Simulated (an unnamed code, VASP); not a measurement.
# GaP in two plane-wave programs

One calculation is typed for both programs; each brings its own data sets and cutoff. How far apart do they land? The cell is a member of a volume series, scaled by 0.97 from a relaxed one, so a pressure remains.

Program: the unnamed code. Level of theory: plane waves, with VASP 6.6.1 beside it; zone-centre phonons at LDA. Results are calculated unless marked as measured.

### 1. Starting point

The structure is cubic, space group F-43m (No. 216). The conventional cell has a = 5.338 Å, b = 5.338 Å, c = 5.338 Å, α = 90.00°, β = 90.00°, γ = 90.00°. Nearest to Ga lie 4 P at 2.31 Å. P has 4 Ga at 2.31 Å nearest. Farther neighbours are not listed.

### 2. VASP: zone-centre phonons, LDA, volume scaled by 0.97

Second derivatives magnify differences that forces hide, and they need a tight electronic threshold.

Lines of VASP's logs that name or quote its potential files are left out.

File INCAR:

```
SYSTEM = GaP
PREC = Accurate
ENCUT = 450
EDIFF = 1E-08
NELM = 120
ISMEAR = 0
SIGMA = 0.02
LREAL = .FALSE.
ALGO = Normal
GGA = CA
NBANDS = 15
LASPH = .TRUE.
LWAVE = .FALSE.
LCHARG = .FALSE.
KPAR = 4
LEPSILON = .TRUE.
IBRION = 8
NSW = 1
```

File POSCAR:

```
GaP
1.0
    0.0000000000      2.6689077695      2.6689077695
    2.6689077695      0.0000000000      2.6689077695
    2.6689077695      2.6689077695      0.0000000000
Ga P
1 1
Direct
    0.0000000000      0.0000000000      0.0000000000
    0.2500000000      0.2500000000      0.2500000000
```

File KPOINTS:

```
Automatic mesh
0
Gamma
11 11 11
0 0 0
```

The projector-augmented-wave data sets are Ga_d and P (LDA family, release 64).

On the command line:

```sh
$ mpirun -np 4 vasp_std
```

Numbers of over 12 decimals in the logs are rounded to 6 here.

Log:

```text
[banner, memory and clock lines left out]
running    4 mpi-ranks, on    1 nodes
 distrk:  each k-point on    1 cores,    4 groups
 distr:  one band on    1 cores,    1 groups

 POSCAR found type information on POSCAR GaP
 POSCAR found :  2 types and       2 ions
 LDA part: xc-table for (Slater(with rela. corr.)+CA(PZ))
 , standard interpolation
 POSCAR, INCAR and KPOINTS ok, starting setup
 FFT: planning ... GRIDC
 FFT: planning ... GRID_SOFT
 FFT: planning ... GRID
 WAVECAR not read
 entering main loop
       N       E                     dE             d eps       ncg     rms          rms(c)
DAV:   1     0.766583544902E+02    0.76658E+02   -0.84729E+03  1704   0.161E+03
DAV:   2    -0.479816006645E+01   -0.81457E+02   -0.77668E+02  1932   0.308E+02
DAV:   3    -0.106913382424E+02   -0.58932E+01   -0.58755E+01  2079   0.665E+01
DAV:   4    -0.107877704466E+02   -0.96432E-01   -0.96411E-01  2033   0.935E+00
DAV:   5    -0.107897292259E+02   -0.19588E-02   -0.19586E-02  2159   0.118E+00    0.466E+00
DAV:   6    -0.105004518591E+02    0.28928E+00   -0.39241E-01  2597   0.117E+01    0.302E+00
DAV:   7    -0.104463560813E+02    0.54096E-01   -0.10123E-01  2216   0.238E+00    0.111E+00
DAV:   8    -0.104418100417E+02    0.45460E-02   -0.12827E-02  2149   0.133E+00    0.235E-01
DAV:   9    -0.104417627704E+02    0.47271E-04   -0.10842E-03  2533   0.427E-01    0.632E-02
DAV:  10    -0.104417562447E+02    0.65256E-05   -0.54791E-05  2547   0.965E-02    0.237E-02
DAV:  11    -0.104417621104E+02   -0.58656E-05   -0.95054E-06  2141   0.447E-02    0.815E-03
DAV:  12    -0.104417618918E+02    0.21859E-06   -0.52157E-07  2180   0.815E-03    0.524E-03
DAV:  13    -0.104417618706E+02    0.21180E-07   -0.19588E-07  2220   0.457E-03    0.937E-04
DAV:  14    -0.104417618695E+02    0.11005E-08   -0.98132E-09  1470   0.123E-03
   1 F= -.10441762E+02 E0= -.10441762E+02  d E =-.480901E-36
 Linear response reoptimize wavefunctions to high precision
DAV:   1    -0.104417618696E+02   -0.93678E-10   -0.19133E-09  1743   0.432E-04
DAV:   2    -0.104417618696E+02   -0.39108E-10   -0.23361E-10  1120   0.141E-04
 Linear response G [H, r] |phi>, progress :
  Direction:   1
       N       E                     dE             d eps       ncg     rms
RMM:   1    -0.414578328790E+02   -0.41458E+02    0.15335E+02  1942   0.243E+02
RMM:   2    -0.495904953517E+02   -0.81327E+01   -0.18407E+01  3504   0.358E+01
RMM:   3    -0.508047619388E+02   -0.12143E+01   -0.22483E+00  3482   0.882E+00
RMM:   4    -0.508126744471E+02   -0.79125E-02   -0.16031E-01  3627   0.235E+00
RMM:   5    -0.508149644002E+02   -0.22900E-02   -0.44100E-02  3652   0.605E-01
RMM:   6    -0.508116327454E+02    0.33317E-02   -0.17131E-03  3682   0.200E-01
RMM:   7    -0.508117220203E+02   -0.89275E-04   -0.16865E-03  3739   0.726E-02
RMM:   8    -0.508115633030E+02    0.15872E-03    0.53788E-05  3735   0.292E-02
RMM:   9    -0.508115794643E+02   -0.16161E-04   -0.79958E-05  3757   0.131E-02
RMM:  10    -0.508115719961E+02    0.74682E-05    0.10888E-06  3657   0.697E-03
RMM:  11    -0.508115736039E+02   -0.16078E-05   -0.13632E-05  3279   0.417E-03
RMM:  12    -0.508115720800E+02    0.15240E-05    0.18675E-06  2882   0.301E-03
RMM:  13    -0.508115741111E+02   -0.20312E-05   -0.18348E-05  2466   0.254E-03
RMM:  14    -0.508115726578E+02    0.14534E-05   -0.37994E-06  2161   0.232E-03
RMM:  15    -0.508115721678E+02    0.49000E-06    0.10105E-06  1996   0.224E-03
RMM:  16    -0.508115731596E+02   -0.99179E-06   -0.79230E-06  1935   0.215E-03
RMM:  17    -0.508115735788E+02   -0.41922E-06   -0.17825E-05  1895   0.216E-03
 Linear response G [H, r] |phi>, progress :
  Direction:   2
       N       E                     dE             d eps       ncg     rms
RMM:   1    -0.405349852886E+02   -0.40535E+02    0.12781E+02  1955   0.243E+02
RMM:   2    -0.511513386392E+02   -0.10616E+02   -0.14414E+01  3506   0.352E+01
RMM:   3    -0.526893846476E+02   -0.15380E+01   -0.22186E+00  3417   0.872E+00
RMM:   4    -0.526914044402E+02   -0.20198E-02   -0.15815E-01  3628   0.238E+00
RMM:   5    -0.526940330254E+02   -0.26286E-02   -0.44442E-02  3623   0.575E-01
RMM:   6    -0.526910154333E+02    0.30176E-02   -0.51335E-03  3688   0.189E-01
RMM:   7    -0.526909970423E+02    0.18391E-04   -0.41123E-03  3711   0.682E-02
RMM:   8    -0.526906179330E+02    0.37911E-03   -0.17083E-04  3759   0.282E-02
RMM:   9    -0.526906229678E+02   -0.50348E-05   -0.19196E-04  3736   0.123E-02
RMM:  10    -0.526906071230E+02    0.15845E-04   -0.27128E-05  3660   0.631E-03
RMM:  11    -0.526906058743E+02    0.12487E-05   -0.13167E-05  3289   0.353E-03
RMM:  12    -0.526906050802E+02    0.79410E-06   -0.49328E-06  2850   0.234E-03
RMM:  13    -0.526906057994E+02   -0.71924E-06   -0.12054E-05  2370   0.188E-03
RMM:  14    -0.526906048596E+02    0.93984E-06   -0.26077E-06  2100   0.168E-03
RMM:  15    -0.526906057270E+02   -0.86740E-06   -0.11305E-05  1976   0.160E-03
[...]
RMM:   7    -0.138013996988E+01    0.19820E-06   -0.23431E-08  3637   0.459E-03
RMM:   8    -0.138014010479E+01   -0.13491E-06   -0.51122E-07  3521   0.169E-03
RMM:   9    -0.138014006136E+01    0.43426E-07    0.70153E-08  3221   0.609E-04
RMM:  10    -0.138014007488E+01   -0.13518E-07   -0.45045E-08  2908   0.241E-04
RMM:  11    -0.138014006759E+01    0.72881E-08    0.30877E-08  2034   0.108E-04
[...]
N       E                     dE             d eps       ncg     rms          rms(c)
RMM:   1    -0.106163987283E+00   -0.10616E+00    0.51620E+00  7072   0.855E+00
RMM:   2    -0.107318913628E+01   -0.96703E+00   -0.65793E-02 12917   0.174E+00    0.141E+00
RMM:   3    -0.102849058777E+01    0.44699E-01   -0.29675E-02 13122   0.995E-01    0.813E-01
RMM:   4    -0.104612887962E+01   -0.17638E-01   -0.24776E-02 13249   0.903E-01    0.158E-01
RMM:   5    -0.105255383877E+01   -0.64250E-02   -0.14943E-03 13584   0.260E-01    0.349E-02
RMM:   6    -0.105563035381E+01   -0.30765E-02   -0.11272E-04 13567   0.841E-02    0.260E-02
RMM:   7    -0.105563557874E+01   -0.52249E-05   -0.59787E-06 13450   0.293E-02    0.229E-03
RMM:   8    -0.105578438948E+01   -0.14881E-03    0.22573E-06 13929   0.944E-03    0.804E-04
RMM:   9    -0.105576326287E+01    0.21127E-04    0.14717E-06 13784   0.351E-03    0.290E-04
RMM:  10    -0.105576072738E+01    0.25355E-05    0.40893E-07 13756   0.136E-03    0.915E-05
RMM:  11    -0.105575872735E+01    0.20000E-05    0.12255E-07 13016   0.592E-04    0.657E-05
RMM:  12    -0.105575776094E+01    0.96641E-06    0.87603E-08 11041   0.263E-04    0.158E-05
RMM:  13    -0.105575766168E+01    0.99253E-07    0.53321E-07  6110   0.135E-04    0.111E-05
RMM:  14    -0.105575755537E+01    0.10631E-06    0.37403E-06  5082   0.868E-05    0.244E-06
 change of polarisation eV/A/(eV/A) component  2 :     0.531     2.003     0.332
 dielectric tensor                  component  2 :     2.527    10.533     1.580
 Linear response to external field, progress :
  Direction:   3
       N       E                     dE             d eps       ncg     rms          rms(c)
RMM:   1    -0.106028654957E+00   -0.10603E+00    0.51634E+00  7072   0.855E+00
RMM:   2    -0.107317117101E+01   -0.96714E+00   -0.65977E-02 12916   0.174E+00    0.141E+00
RMM:   3    -0.102848546959E+01    0.44686E-01   -0.29601E-02 13127   0.994E-01    0.813E-01
RMM:   4    -0.104612293414E+01   -0.17637E-01   -0.24747E-02 13246   0.904E-01    0.158E-01
RMM:   5    -0.105255357324E+01   -0.64306E-02   -0.14681E-03 13574   0.260E-01    0.348E-02
RMM:   6    -0.105562366873E+01   -0.30701E-02   -0.11320E-04 13574   0.842E-02    0.260E-02
RMM:   7    -0.105562986566E+01   -0.61969E-05   -0.60036E-06 13436   0.294E-02    0.231E-03
RMM:   8    -0.105577842180E+01   -0.14856E-03    0.25264E-06 13932   0.946E-03    0.807E-04
RMM:   9    -0.105575743880E+01    0.20983E-04   -0.27457E-07 13801   0.353E-03    0.292E-04
RMM:  10    -0.105575483547E+01    0.26033E-05    0.20232E-07 13755   0.137E-03    0.925E-05
RMM:  11    -0.105575276094E+01    0.20745E-05   -0.30567E-07 13033   0.602E-04    0.660E-05
RMM:  12    -0.105575179069E+01    0.97025E-06   -0.33446E-07 11022   0.271E-04    0.167E-05
RMM:  13    -0.105575166140E+01    0.12929E-06    0.31628E-07  6068   0.144E-04    0.110E-05
RMM:  14    -0.105575154584E+01    0.11556E-06    0.37490E-06  5025   0.959E-05    0.205E-06
 change of polarisation eV/A/(eV/A) component  3 :     0.439     0.505     2.003
 dielectric tensor                  component  3 :     2.088     2.402    10.533
 Linear response DOF=           2
 Linear response progress:
  Degree of freedom:   1/  2
       N       E                     dE             d eps       ncg     rms          rms(c)
RMM:   1    -0.167291310733E+00   -0.16729E+00    0.12558E-01  8155   0.874E+00
RMM:   2    -0.164929460456E+00    0.23619E-02   -0.24816E-02 12485   0.143E+00    0.590E-02
RMM:   3    -0.165519962611E+00   -0.59050E-03   -0.39575E-03 13117   0.417E-01    0.447E-02
RMM:   4    -0.165381594691E+00    0.13837E-03   -0.64425E-04 13695   0.133E-01    0.129E-02
RMM:   5    -0.165357387881E+00    0.24207E-04    0.36083E-05 13908   0.364E-02    0.390E-03
RMM:   6    -0.165364181683E+00   -0.67938E-05    0.35061E-05 13576   0.129E-02    0.850E-04
RMM:   7    -0.165367419627E+00   -0.32379E-05    0.13630E-05 13673   0.512E-03    0.133E-04
RMM:   8    -0.165366978832E+00    0.44080E-06    0.72863E-06 13600   0.219E-03    0.631E-05
RMM:   9    -0.165367016917E+00   -0.38085E-07    0.48860E-06 13817   0.949E-04    0.407E-05
RMM:  10    -0.165367034007E+00   -0.17090E-07    0.20176E-06 13648   0.437E-04    0.950E-06
RMM:  11    -0.165367065195E+00   -0.31188E-07    0.25449E-06 13566   0.216E-04    0.608E-06
RMM:  12    -0.165367093727E+00   -0.28532E-07    0.19637E-06 14044   0.116E-04    0.268E-06
RMM:  13    -0.165367118671E+00   -0.24944E-07    0.17520E-06 13746   0.696E-05    0.133E-06
RMM:  14    -0.165367131491E+00   -0.12820E-07    0.15546E-06 13193   0.488E-05    0.780E-07
RMM:  15    -0.165367130071E+00    0.14200E-08    0.15160E-06 12375   0.392E-05    0.141E-07
RMM:  16    -0.165367134111E+00   -0.40401E-08    0.14723E-06  9486   0.349E-05    0.134E-07
RMM:  17    -0.165367138364E+00   -0.42529E-08    0.14182E-06  9227   0.330E-05    0.239E-08
 first order change of Fermi-energy   0.35473E-04
 force on displaced ion       1 direction 1 : -11.257  -0.000  -0.000
 Born effective charge ion    1 direction 1 :   2.012   0.000   0.000
 Linear response progress:
  Degree of freedom:   2/  2
       N       E                     dE             d eps       ncg     rms          rms(c)
RMM:   1    -0.505312707356E-01   -0.50531E-01    0.81764E-03 14976   0.188E+00
RMM:   2    -0.473442179090E-01    0.31871E-02   -0.58393E-03 11764   0.554E-01    0.126E-01
RMM:   3    -0.474292645962E-01   -0.85047E-04   -0.49380E-04 13006   0.179E-01    0.609E-02
RMM:   4    -0.477090265669E-01   -0.27976E-03   -0.42720E-05 12737   0.674E-02    0.119E-02
RMM:   5    -0.477271831097E-01   -0.18157E-04    0.71113E-08 13622   0.229E-02    0.710E-03
RMM:   6    -0.477115969412E-01    0.15586E-04   -0.12868E-06 12797   0.802E-03    0.417E-03
RMM:   7    -0.477118293058E-01   -0.23236E-06   -0.84612E-07 13448   0.307E-03    0.659E-04
RMM:   8    -0.477095419649E-01    0.22873E-05   -0.22228E-07 13075   0.110E-03    0.139E-04
RMM:   9    -0.477092471189E-01    0.29485E-06   -0.94013E-08 13558   0.336E-04    0.172E-05
RMM:  10    -0.477092926768E-01   -0.45558E-07   -0.15855E-07 13093   0.119E-04    0.407E-06
RMM:  11    -0.477092836756E-01    0.90012E-08   -0.11651E-07 13547   0.545E-05    0.560E-06
RMM:  12    -0.477092860899E-01   -0.24143E-08   -0.92574E-08 12266   0.316E-05    0.892E-07
 first order change of Fermi-energy   0.66085E-04
 force on displaced ion       2 direction 1 : -11.285   0.000   0.000
 Born effective charge ion    2 direction 1 :  -2.033   0.000   0.000
 Born effective charges drift removed
 Linear response finished
```

OUTCAR, selected parts (step 2):

```text
ion  position               nearest neighbor table
   1  0.000  0.000  0.000-   2 2.31   2 2.31   2 2.31   2 2.31
   2  0.250  0.250  0.250-   1 2.31   1 2.31   1 2.31   1 2.31

  LATTYP: Found a face centered cubic cell.
 ALAT       =     5.3378155390

 Subroutine GETGRP returns: Found 24 space group operations
 (whereof 24 operations were pure point group operations)

The static configuration has the point symmetry T_d .

 Found     56 irreducible k-points:

   k-points           NKPTS =     56   k-points in BZ     NKDIM =     56   number of bands    NBANDS=     15

   dimension x,y,z NGX =    28 NGY =   28 NGZ =   28
   dimension x,y,z NGXF=    56 NGYF=   56 NGZF=   56

   ENCUT  =  450.0 eV  33.07 Ry    5.75 a.u.   6.53  6.53  6.53*2*pi/ulx,y,z

   NELECT =      18.0000    total number of electrons

 k-points in reciprocal lattice and weights: Automatic mesh
   0.00000000  0.00000000  0.00000000       0.001
   0.09090909  0.00000000  0.00000000       0.006
   0.18181818  0.00000000  0.00000000       0.006
   0.27272727  0.00000000  0.00000000       0.006
   0.36363636  0.00000000  0.00000000       0.006
   0.45454545  0.00000000  0.00000000       0.006
   0.09090909  0.09090909  0.00000000       0.005
   0.18181818  0.09090909  0.00000000       0.018
   0.27272727  0.09090909  0.00000000       0.018
[...]
-0.36363636  0.45454545  0.18181818       0.018
  -0.27272727  0.45454545  0.18181818       0.018

 average (electrostatic) potential at core
       1 -65.9841       2 -84.0115

  Total        0.6929935      0.6929935      0.6929935     -0.0000000      0.0000000     -0.0000000
  in kB       29.2017627     29.2017627     29.2017627     -0.0000000      0.0000000     -0.0000000
  external PRESSURE =      29.2017627 kB  Pullay stress =       0.0000000 kB

  energy-cutoff  :      450.00
  volume of cell :       38.02
      direct lattice vectors                 reciprocal lattice vectors
     0.000000000  2.668907770  2.668907770    -0.187342555  0.187342555  0.187342555
     2.668907770  0.000000000  2.668907770     0.187342555 -0.187342555  0.187342555
     2.668907770  2.668907770  0.000000000     0.187342555  0.187342555 -0.187342555

 POSITION                                       TOTAL-FORCE (eV/Angst)
 -----------------------------------------------------------------------------------
      0.00000      0.00000      0.00000         0.000000      0.000000      0.000000
      1.33445      1.33445      1.33445        -0.000000     -0.000000     -0.000000
 -----------------------------------------------------------------------------------
    total drift:                                0.000001      0.000001      0.000000

 MACROSCOPIC STATIC DIELECTRIC TENSOR (including local field effects in DFT)
 ------------------------------------------------------
          10.532688    -0.000000    -0.000000
           0.000000    10.532688     0.000000
          -0.000000     0.000000    10.532688
 ------------------------------------------------------

 PIEZOELECTRIC TENSOR (including local field effects)  for field in x, y, z        (C/m^2)
          XX          YY          ZZ          XY          YZ          ZX
  --------------------------------------------------------------------------------
  x     0.00000     0.00000     0.00000     0.00000    -0.75547     0.00000
  y     0.00000    -0.00000     0.00000     0.00000     0.00000    -0.75547
  z     0.00000     0.00000     0.00000    -0.75547     0.00000     0.00000

 BORN EFFECTIVE CHARGES (including local field effects) (in |e|, cummulative output)
 ---------------------------------------------------------------------------------
 ion    1
    1     2.02044     0.00000    -0.00000
    2     0.00000     2.02044     0.00000
    3     0.00000    -0.00000     2.02044
 ion    2
    1    -2.02044    -0.00000     0.00000
    2    -0.00000    -2.02044    -0.00000
    3     0.00000     0.00000    -2.02044

 Eigenvectors and eigenvalues of the dynamical matrix
 ----------------------------------------------------

   1 f  =   11.335765 THz    71.224715 2PiTHz  378.120433 cm-1    46.880938 meV
             X         Y         Z           dx          dy          dz
      0.000000  0.000000  0.000000     0.000000    0.000000   -0.554134
      1.334454  1.334454  1.334454     0.000000    0.000000    0.832427

   2 f  =   11.335765 THz    71.224715 2PiTHz  378.120433 cm-1    46.880938 meV
             X         Y         Z           dx          dy          dz
      0.000000  0.000000  0.000000    -0.554134    0.000000    0.000000
      1.334454  1.334454  1.334454     0.832427   -0.000000    0.000000

   3 f  =   11.335765 THz    71.224715 2PiTHz  378.120433 cm-1    46.880938 meV
             X         Y         Z           dx          dy          dz
      0.000000  0.000000  0.000000     0.000000    0.554134    0.000000
      1.334454  1.334454  1.334454    -0.000000   -0.832427    0.000000

   4 f/i=    0.006524 THz     0.040994 2PiTHz    0.217629 cm-1     0.026982 meV
             X         Y         Z           dx          dy          dz
      0.000000  0.000000  0.000000    -0.051612   -0.415415    0.719515
      1.334454  1.334454  1.334454    -0.034358   -0.276536    0.478970

   5 f/i=    0.006524 THz     0.040994 2PiTHz    0.217629 cm-1     0.026982 meV
             X         Y         Z           dx          dy          dz
      0.000000  0.000000  0.000000    -0.198387   -0.693886   -0.414849
      1.334454  1.334454  1.334454    -0.132063   -0.461910   -0.276159

   6 f/i=    0.006524 THz     0.040994 2PiTHz    0.217629 cm-1     0.026982 meV
             X         Y         Z           dx          dy          dz
      0.000000  0.000000  0.000000    -0.806792    0.197199    0.055981
      1.334454  1.334454  1.334454    -0.537070    0.131272    0.037265

 MACROSCOPIC STATIC DIELECTRIC TENSOR IONIC CONTRIBUTION
 ------------------------------------------------------
           1.723764    -0.000000    -0.000000
          -0.000000     1.723764    -0.000000
          -0.000000    -0.000000     1.723764
 ------------------------------------------------------

 ELASTIC MODULI CONTR FROM IONIC RELAXATION (kBar)
 Direction    XX          YY          ZZ          XY          YZ          ZX
 --------------------------------------------------------------------------------
 XX          -0.0000     -0.0000     -0.0000      0.0000      0.0000      0.0000
 YY          -0.0000     -0.0000     -0.0000      0.0000      0.0000     -0.0000
 ZZ          -0.0000     -0.0000     -0.0000     -0.0000      0.0000      0.0000
 XY           0.0000      0.0000     -0.0000   -307.8448      0.0000      0.0000
 YZ           0.0000      0.0000      0.0000      0.0000   -307.8448      0.0000
 ZX           0.0000     -0.0000      0.0000      0.0000      0.0000   -307.8448
 --------------------------------------------------------------------------------

 PIEZOELECTRIC TENSOR IONIC CONTR  for field in x, y, z        (C/m^2)
          XX          YY          ZZ          XY          YZ          ZX
  --------------------------------------------------------------------------------
  x    -0.00000    -0.00000    -0.00000    -0.00000     0.68545    -0.00000
  y    -0.00000     0.00000    -0.00000    -0.00000    -0.00000     0.68545
  z    -0.00000    -0.00000     0.00000     0.68545    -0.00000    -0.00000
```

The dielectric response converges more slowly with the mesh than energies do, so tensor and charges may still move on a finer one.

(Continued in part 2 of 2.)

[Lines on the potential files, build, host, timing and source positions are cut from VASP's logs without a mark.]

[Logs are printed without paths, hosts, clocks, repeated set-up lines and the standing remarks that a program may print on its own settings, such as how far it seeks lower states.]

[Hosts, paths, dates, database ids (printed as entryN), source tags and the programs' standing remarks are cut or masked in the printed files.]
